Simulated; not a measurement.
What a trial cell of TeRu relaxes into

The calculation used DFT PBE, scalar-relativistic, plane waves, PAW. Cutoff 420 eV, Γ-centred k mesh, Gaussian smearing, no spin polarisation in the final step.

TeRu was placed on the wurtzite structure type (P6_3mc, No. 186), with Te in place of Zn, Ru in place of O, at a guessed volume.

```
Te Ru
1.0
     4.17443    0.00000    0.00000
    -2.08722    3.61516    0.00000
     0.00000    0.00000    6.68521
Te Ru
2 2
Direct
  0.33333 0.66667 0.00000
  0.66667 0.33333 0.50000
  0.33333 0.66667 0.38210
  0.66667 0.33333 0.88210
```

Cell and atoms relax at zero pressure; the relaxation can't lower the symmetry of the start.

Energies over the elements count from the elements' standard structures at the same level, with no empirical corrections.

Problem. Describe the relaxed structure.

Solution. It keeps P6_3mc (No. 186). The result has the wurtzite structure. Conventional cell: a = 3.900 Å, c = 7.588 Å. Around Te lie 4 Ru at 2.53–2.63 Å; around Ru lie 4 Te at 2.53–2.63 Å.

```
Te Ru
1.0
     3.90005    0.00000    0.00000
    -1.95003    3.37755    0.00000
     0.00000    0.00000    7.58790
Te Ru
2 2
Direct
  0.33333 0.66667 0.01752
  0.66667 0.33333 0.51752
  0.33333 0.66667 0.36458
  0.66667 0.33333 0.86458
```

Problem. What are its volume, energy, density and gap?

Solution. The volume per atom is 24.99 Å³. The density is 7.60 g/cm³. The energy over the elements is 0.37 eV/atom and the gap on the 12×12×8 mesh is 0 eV (a metal).

The final run used a 12×12×8 mesh on its 4-atom cell and 0.10 eV smearing. The k mesh leaves about 4 meV/atom of noise in metals. Spin–orbit coupling is left out. Symmetry constrained the relaxation, so the result can be a saddle point. The steps took about 4 core-minutes in all.

Hardware used for the timed run behind this: one thread of Intel Xeon Platinum 8488C (Sapphire Rapids). The host was shared, and the program was a development build.
